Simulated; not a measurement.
# Aluminium, omega (AlB2-type) under RPBE: from relaxation to bulk modulus

What does RPBE give for aluminium in the omega (AlB2-type) structure? We relax it, solve it on a dense k-mesh, then scale the cell to 7 volumes from 88 to 112 % of the relaxed one and try a fit of the equation of state. Spin polarisation is left out. The k-meshes are 8×8×11 for the relaxation; 11×11×15 for the dense run; 9×9×12 for the volumes.

Program: an electronic-structure code. Level of theory: DFT RPBE, plane waves (420 eV) with PAW, scalar-relativistic; PAW files made under PBE, frozen cores solved again for the functional. These are calculated values, not measurements.

### 1 Starting point

The structure is hexagonal, space group P6/mmm (No. 191). The conventional cell has a = 4.544 Å, b = 4.544 Å, c = 2.785 Å, α = 90.00°, β = 90.00°, γ = 120.00°. Al (site symmetry 6/mmm) is surrounded by 14 Al at 2.79 to 2.97 Å. Al (site symmetry -6m2) is surrounded by 11 Al at 2.62 to 2.97 Å.

Structure file:

```xyz
3
Lattice="4.5439 0.0000 0.0000 -2.2720 3.9352 0.0000 0.0000 0.0000 2.7854" Properties=species:S:1:pos:R:3 pbc="T T T"
Al    0.0000    0.0000    0.0000
Al    0.0000    2.6234    1.3927
Al    2.2720    1.3117    1.3927
```

### 2 Relaxation of the cell

File input.yaml:

```yaml
crystal:
  lattice:
    - [4.5439481664, 0.0, 0.0]
    - [-2.2719740832, 3.9351745456, 0.0]
    - [0.0, 0.0, 2.785440226]
  atoms:
    - { symbol: Al, position: [0.0, 0.0, 0.0] }
    - { symbol: Al, position: [0.3333333333, 0.6666666667, 0.5] }
    - { symbol: Al, position: [0.6666666667, 0.3333333333, 0.5] }
hamiltonian:
  xc: rpbe
  pseudopotentials:
    kind: paw
    paw:
      Al: "pseudopotentials/Al.paw"
basis:
  ecutwfc: 420
  fft_grid_basis: typed
kpoints:
  mp_grid: { grid: [8, 8, 11], shift: [0, 0, 0] }
magnetization:
  spin_polarized: false
scf:
  occupations: { method: fermi_dirac, width: 0.1 }
relax:
  max_steps: 60
  f_tol: 0.01
  cell: {}
```

The program printed (excerpt; [...] marks lines left out):

```text
Warning: RAYON_NUM_THREADS=2 ignored (pool sized by the plan → 2); use --threads N
[...]
Pseudopotentials: kind: paw
Pseudopotential: Al, paw, valence charge 3, recommended cutoff 420 eV (normal), <dir>
Functional definition: RPBE
[...]
Crystal: 3 atoms, lattice volume = 49.807 Å³
Basis set: ecut = 420 eV, 963 PW (Γ), exchange–correlation on 64×64×40 points (8 copies of the dense FFT grid, shifted against one another)
Bands: 9, of which v1, the nominal top of the filled ones, is band 5 counted from 1 (4 counted from 0)
Symmetry: 24 space group operations
Space group: P6/mmm (ITA 191), of the structure as read, at distance tolerance 3.7e-5 Å
k-points: 60 of 704
[...]
SCF iter   1: F=—  HF=-1620.963388 eV  |F-HF|=—  |Δ(HF+E_count)|=         —  Δρ=2.66e-3  dr2=4.06e-3  ethr=1.77e-3  ⟨swp⟩=5.8  Hψ=4281  notcnv=0
[...]
relax step   1: F+E_penalty+E_count = -1620.96219325 eV  Δ(F+E_penalty+E_count) = +0.000e0 eV  max|allowed force component| = 4.626e-18 eV/Å  Δτ_max = 0.0000 Å  P = +3.990 GPa  Ω = 49.807 Å³  (6 SCF iters, dr2 threshold 1.00e-7 eV, accepted)
[...]
relax step   7: F+E_penalty+E_count = -1620.99546331 eV  Δ(F+E_penalty+E_count) = +6.195e-6 eV  max|allowed force component| = 1.850e-17 eV/Å  Δτ_max = 0.0000 Å  P = +0.000 GPa  Ω = 52.586 Å³  energy of the carried Pulay correction = -1.189e-5 eV  (3 SCF iters, dr2 threshold 8.51e-9 eV, accepted)
[...]
relax step   8: F+E_penalty+E_count = -1620.99547200 eV  Δ(F+E_penalty+E_count) = -8.682e-6 eV  max|allowed force component| = 1.850e-17 eV/Å  Δτ_max = 0.0000 Å  P = +0.001 GPa  Ω = 52.586 Å³  stress off target by 7.28e-4 GPa  SCF on the basis re-selected at this cell (its energy is not [...]
SCF converged after 4 iterations
Free energy (F): -1620.995472 eV
[...]
E sigma→0 (E₀):  -1620.970489 eV
Entropy (-TS):   -0.049966 eV (-16.655 meV/atom)
Fermi energy:    7.423468 eV
[...]
--- Forces (eV/Å), atoms counted from 1 ---
  atom   1  Al     0.00000000     0.00000000     0.00000000
  atom   2  Al     0.00000000     0.00000000     0.00000000
  atom   3  Al    -0.00000000    -0.00000000     0.00000000
[...]
--- Stress (GPa, compression-positive) ---
        0.000728       0.000000       0.000000
        0.000000       0.000728       0.000000
        0.000000       0.000000       0.000126
  P = ⅓ Tr σ = 0.0005 GPa (0.005 kbar)
--- Relaxed structure (6 steps of the walk, 6 accepted, 2 SCFs on fresh bases) ---
  F+E_penalty+E_count = -1620.99547200 eV   max|allowed force component| = 1.850e-17 eV/Å   (the final SCF, on the basis selected at the relaxed cell)
  cell:  # Å, volume = 52.5858 Å³
    - [4.611645950247551, 0.0, 0.0]
    - [-2.3058229751237755, 3.993802546174007, 0.0]
    - [0.0, 0.0, 2.855131544745188]
  atoms:
    - { symbol: Al, position: [-1.5717412128831576e-34, 6.593495636499085e-35, 0.0] }
    - { symbol: Al, position: [0.33333333333333326, 0.6666666666666665, 0.49999999999999994] }
    - { symbol: Al, position: [0.6666666666666665, 0.33333333333333326, 0.49999999999999994] }
```

It took 5.2 s on 2 threads of Intel Xeon Platinum 8375C at 2.90GHz (Ice Lake), shared host; peak memory 0.37 GiB.

Relaxation path:

| step | energy change (meV/atom) | largest force (eV/Å) | pressure (GPa) | volume (Å³/atom) |
| --- | --- | --- | --- | --- |
| 1 | 0.00 | 0.0000 | 3.99 | 16.602 |
| 2 | -10.50 | 0.0000 | -0.36 | 17.614 |
| 3 | -10.65 | 0.0000 | -0.04 | 17.529 |
| 4 | -10.67 | 0.0000 | 0.01 | 17.515 |
| 5 | -10.67 | 0.0000 | 0.01 | 17.517 |
| 6 | -11.09 | 0.0000 | 0.04 | 17.517 |
| 7 | -11.09 | 0.0000 | 0.00 | 17.529 |
| 8 | -11.09 | 0.0000 | 0.00 | 17.529 |

Steps that repeat a cell are solved on a basis chosen anew, so their changes of energy are no gain of the relaxation.

Changes in the cell that was computed:

|  | before | after | change |
| --- | --- | --- | --- |
| a (Å) | 4.544 | 4.612 | +1.5 % |
| b (Å) | 4.544 | 4.612 | +1.5 % |
| c (Å) | 2.785 | 2.855 | +2.5 % |
| volume (Å³/atom) | 16.602 | 17.529 | +5.6 % |
| shortest distance (Å) | 2.623 | 2.663 | +1.5 % |
| space group (spins left aside) | P6/mmm | P6/mmm | same |

### 3 The energy on a finer k-mesh

File input.yaml:

```yaml
crystal:
  lattice:
    - [4.6116459502, 0.0, 0.0]
    - [-2.3058229751, 3.9938025462, 0.0]
    - [0.0, 0.0, 2.8551315447]
  atoms:
    - { symbol: Al, position: [1.0, 0.0, 0.0] }
    - { symbol: Al, position: [0.3333333333, 0.6666666667, 0.5] }
    - { symbol: Al, position: [0.6666666667, 0.3333333333, 0.5] }
hamiltonian:
  xc: rpbe
  pseudopotentials:
    kind: paw
    paw:
      Al: "pseudopotentials/Al.paw"
basis:
  ecutwfc: 420
  fft_grid_basis: typed
kpoints:
  mp_grid: { grid: [11, 11, 15], shift: [0, 0, 0] }
magnetization:
  spin_polarized: false
scf:
  occupations: { method: fermi_dirac, width: 0.1 }
```

The program printed (excerpt; [...] marks lines left out):

```text
Warning: RAYON_NUM_THREADS=2 ignored (pool sized by the plan → 2); use --threads N
[...]
Pseudopotentials: kind: paw
Pseudopotential: Al, paw, valence charge 3, recommended cutoff 420 eV (normal), <dir>
Functional definition: RPBE
[...]
Crystal: 3 atoms, lattice volume = 52.586 Å³
Basis set: ecut = 420 eV, 1011 PW (Γ)
Bands: 9, of which v1, the nominal top of the filled ones, is band 5 counted from 1 (4 counted from 0)
Symmetry: 24 space group operations
Space group: P6/mmm (ITA 191), of the structure as read, at distance tolerance 3.7e-5 Å
k-points: 128 of 1815
[...]
SCF iter   1: F=—  HF=-1621.012373 eV  |F-HF|=—  |Δ(HF+E_count)|=         —  Δρ=2.60e-3  dr2=4.04e-3  ethr=1.77e-3  ⟨swp⟩=5.7  Hψ=9143  notcnv=0
[...]
SCF iter   6: F=-1621.011056 eV  HF=-1621.011056 eV  |F-HF|=3.07e-9  |Δ(HF+E_count)|=   6.02e-9  Δρ=1.98e-6  dr2=4.53e-9  ethr=3.56e-10  ⟨swp⟩=1.0  Hψ=3080  notcnv=0
[...]
SCF converged after 6 iterations
Free energy (F): -1621.011056 eV
[...]
E sigma→0 (E₀):  -1620.990090 eV
Entropy (-TS):   -0.041931 eV (-13.977 meV/atom)
Fermi energy:    7.392972 eV
[...]
```

Run time: 1.5 s. Hardware: 2 threads of Intel Xeon Platinum 8375C at 2.90GHz (Ice Lake), shared host; peak memory 0.36 GiB.

### 4 Equation of state: 88 %

File input.yaml:

```yaml
crystal:
  lattice:
    - [4.419266396, 0.0, 0.0]
    - [-2.209633198, 3.827196965, 0.0]
    - [0.0, 0.0, 2.7360267956]
  atoms:
    - { symbol: Al, position: [1.0, 0.0, 0.0] }
    - { symbol: Al, position: [0.3333333333, 0.6666666667, 0.5] }
    - { symbol: Al, position: [0.6666666667, 0.3333333333, 0.5] }
hamiltonian:
  xc: rpbe
  pseudopotentials:
    kind: paw
    paw:
      Al: "pseudopotentials/Al.paw"
basis:
  ecutwfc: 420
  fft_grid_basis: typed
kpoints:
  mp_grid: { grid: [9, 9, 12], shift: [0, 0, 0] }
magnetization:
  spin_polarized: false
scf:
  occupations: { method: fermi_dirac, width: 0.1 }
  lower_state_search: "off"
output:
  stress: true
  write_density: true
  write_potential: true
  elf: true
  volumetric_format: npy
```

The program printed (excerpt; [...] marks lines left out):

```text
Warning: RAYON_NUM_THREADS=2 ignored (pool sized by the plan → 2); use --threads N
[...]
Pseudopotentials: kind: paw
Pseudopotential: Al, paw, valence charge 3, recommended cutoff 420 eV (normal), <dir>
Functional definition: RPBE
[...]
Crystal: 3 atoms, lattice volume = 46.276 Å³
Basis set: ecut = 420 eV, 915 PW (Γ)
Bands: 9, of which v1, the nominal top of the filled ones, is band 5 counted from 1 (4 counted from 0)
Symmetry: 24 space group operations
Space group: P6/mmm (ITA 191), of the structure as read, at distance tolerance 3.6e-5 Å
k-points: 84 of 972
[...]
SCF iter   1: F=—  HF=-1620.799645 eV  |F-HF|=—  |Δ(HF+E_count)|=         —  Δρ=2.64e-3  dr2=3.75e-3  ethr=1.77e-3  ⟨swp⟩=5.7  Hψ=6107  notcnv=0
[...]
SCF iter   6: F=-1620.798442 eV  HF=-1620.798442 eV  |F-HF|=1.26e-9  |Δ(HF+E_count)|=   1.16e-8  Δρ=1.45e-6  dr2=1.91e-9  ethr=3.39e-10  ⟨swp⟩=4.9  Hψ=3843  notcnv=0
the search or the solves at the SCF's close seem to have found levels that the self-consistency loop had missed (the run counts 1). By its estimate they hold under 1e-12 electrons; where the run keeps them, the occupations were computed again with them
[...]
SCF converged after 6 iterations
Free energy (F): -1620.798442 eV
[...]
E sigma→0 (E₀):  -1620.773683 eV
Entropy (-TS):   -0.049518 eV (-16.506 meV/atom)
Fermi energy:    8.740458 eV
[...]
--- Stress (GPa, compression-positive) ---
       12.363793       0.000000       0.000000
        0.000000      12.363793       0.000000
        0.000000       0.000000       8.869918
  P = ⅓ Tr σ = 11.1992 GPa (111.992 kbar)
--- Band table (eV; the first three rows and the last of 84) ---
  k-point 0: bands = ["-2.8491", "6.4634", "6.4634", "6.5539", "6.5539", "7.8234", "7.9556", "15.5633", "16.4130"]
[...]
```

It took 1.5 s on 2 threads of Intel Xeon Platinum 8375C at 2.90GHz (Ice Lake), shared host; peak memory 0.36 GiB.

Density in a lattice plane of the grid's cell (edges 4.42 and 4.42 Å, at 0.500 of the third edge), which holds Al.

Ten even steps from ' ' (0.07 e/Å³) to '@' (0.28 e/Å³):
```
####**********####%%@@@@@@@@%%####**********####
************####%%%%%%%%%%%%%%##****************
**********######****++****######****************
********####**++--::::--==**####****************
******####**--..      ..==**####****************
**####%%**==..        ::==########**************
##%%%%##++::        ..--**%%%%%%################
%%@@@@##==..      ..--**%%@@%%%%%%##########%%%%
@@@@@@##==::....::==**%%@@@@@@%%%%##****##%%%%@@
@@@@@@##**======++##@@@@@@@@@@##++======**##@@@@
@@@@%%%%##****##%%%%@@@@@@%%**==::....::==##@@@@
%%%%%%##########%%%%%%@@%%**--..      ..==##@@@@
##################%%%%%%**--..        ::++##%%%%
****************########==::        ..==**%%####
******************####**==..      ..--**####****
******************####**==--::::--++**####******
******************######****++****######********
******************##%%%%%%%%%%%%%%####**********
######**********####%%@@@@@@@@%%####**********##
####************##%%@@@@@@@@@@%%##************##
```
Columns run along the first of these edges and rows up along the second, over one cell in 24 and 20 even steps from the bottom left corner. Atoms in the plane (fractional): Al at (0.33, 0.67), Al at (0.67, 0.33).

ELF in the same plane.

Ten even steps from '0' (0.04) to '9' (0.75):
```
777666778999999876666777
776667788888888776666777
666677765444567776666666
666777531001257776666666
667774100000157777666666
778751002200268877766677
888730022101588887777777
999720011015899888777788
999620000258999876556799
999742124689998642124799
999765567899985200002699
988777788899851011002799
877777778888510122003788
777666777886200220015787
666666677775100000147776
666666667775210013577766
666666667776544456777666
777766667788888888776667
777766667899999987766677
777766678899999887666777
```
Columns run along the first of these edges and rows up along the second, over one cell in 24 and 20 even steps from the bottom left corner. Atoms in the plane (fractional): Al at (0.33, 0.67), Al at (0.67, 0.33).

Both are smooth fields of the valence electrons: close to the nuclei they are not physical.

Maxima of ELF outside the ion cores: 0.76 on the Al–Al line, 1.3 Å from Al.

(Continued in part 2 of 2.)
